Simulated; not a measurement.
AlAs in the zincblende structure, relaxed with r2SCAN in a PAW code. Space group F-43m (No. 216), cubic; a = 5.678 Å in the conventional setting, 22.88 Å³ an atom. Al is surrounded by 4 As at 2.46 Å; As is surrounded by 4 Al at 2.46 Å.

The axes x, y and z are those of this cell:
```
Al As
1.0
     0.00000    2.83892    2.83892
     2.83892    0.00000    2.83892
     2.83892    2.83892    0.00000
Al As
1 1
Direct
  0.00000 0.00000 0.00000
  0.25000 0.25000 0.25000
```

Unstrained: With PBE the valence top lies at Γ and the conduction bottom at X, 1.460 eV higher; the smallest vertical gap, at Γ, is 1.983 eV. With r2SCAN the valence top lies at Γ and the conduction bottom at X, 1.815 eV higher; the smallest vertical gap, at Γ, is 2.631 eV. With HSE06 the valence top lies at Γ and the conduction bottom at X, 2.093 eV higher; the smallest vertical gap, at Γ, is 2.875 eV. Meshes: PBE 8×8×8, r2SCAN 8×8×8, HSE06 6×6×6. Strains are changes of length per length, and xy shears are angles. After each strain the atoms were relaxed again with r2SCAN within the symmetry that the strain leaves, so tilts or polar shifts that break it weren't tested; points keep the names that they have in the unstrained zone. (Simulation; spin polarisation is off.)

Question: Apply xy shear, engineering strain (angle) -4.0 %. How far does the gap move, against the unstrained cell?

Answer: PBE: the gap goes from 1.460 to 1.204 eV (-0.256 eV); with r2SCAN the top three valence levels at Γ, degenerate before, become 1+1+1 from the top over 338 meV. r2SCAN: the gap goes from 1.815 to 1.544 eV (-0.271 eV). HSE06: the gap goes from 2.093 to 1.828 eV (-0.265 eV). The r2SCAN energy rises by 6.7 meV an atom.

Question: One strain changed the r2SCAN stress by xx +4.28, yy +4.28, zz +4.28, xy +1.99, xz +1.99, yz +1.99 GPa (compression positive) and the gap by -0.464 eV (PBE), -0.474 eV (r2SCAN), -0.478 eV (HSE06). Which kind of strain was it, and roughly how large?

Answer: Uniaxial -5.0 % along [111], other directions held. The pattern of the stress gives the kind; the size needs the stiffness, so it is an estimate.

Question: Apply epitaxial -1.0 % in the plane normal to [111], free normal strain +0.50 %. How far does the gap move, against the unstrained cell?

Answer: PBE: the gap goes from 1.460 to 1.384 eV (-0.076 eV); with r2SCAN the top three valence levels at Γ, degenerate before, become 2+1 from the top over 135 meV. r2SCAN: the gap goes from 1.815 to 1.740 eV (-0.075 eV). HSE06: the gap goes from 2.093 to 2.016 eV (-0.077 eV). The r2SCAN energy rises by 2.5 meV an atom.

Question: One strain changed the r2SCAN stress by xx +0.61, yy +0.61, zz 0.00 GPa (compression positive) and the gap by -0.041 eV (PBE), -0.042 eV (r2SCAN), -0.042 eV (HSE06). Which kind of strain was it, and roughly how large?

Answer: Epitaxial -0.5 % in the xy plane, free normal strain +0.47 %. The pattern of the stress gives the kind; the size needs the stiffness, so it is an estimate.

Question: Estimate what isotropic +0.5 % on every length does to the gap.

Answer: PBE: the gap goes from 1.460 to 1.485 eV (+0.025 eV). r2SCAN: the gap goes from 1.815 to 1.836 eV (+0.021 eV). HSE06: the gap goes from 2.093 to 2.116 eV (+0.023 eV). The r2SCAN energy rises by 1.2 meV an atom.

Spin-orbit coupling is left out.

The meshes of the hybrids are coarse, so their gaps aren't converged to the digits shown.

The splittings at Γ are without spin-orbit coupling, which regroups them where it is of like size or larger.

Wall time of the runs with 2 atoms in the input: PBE single point (6 runs), 0.86 to 2.1 s each; r2SCAN single point (6 runs), 2 to 4.6 s each; HSE06 single point (6 runs), 41 to 56 s each. They ran on 2 threads of Intel Xeon Platinum 8559C (Emerald Rapids). Launch command: `dft run input.yaml --threads 2 --pin off --max-ram 2211MiB --backend cpu --events-out ev --progress --plain --runs-dir out`. This isn't a like-for-like benchmark. The hosts were shared, so the times are rough. The program was a development build.
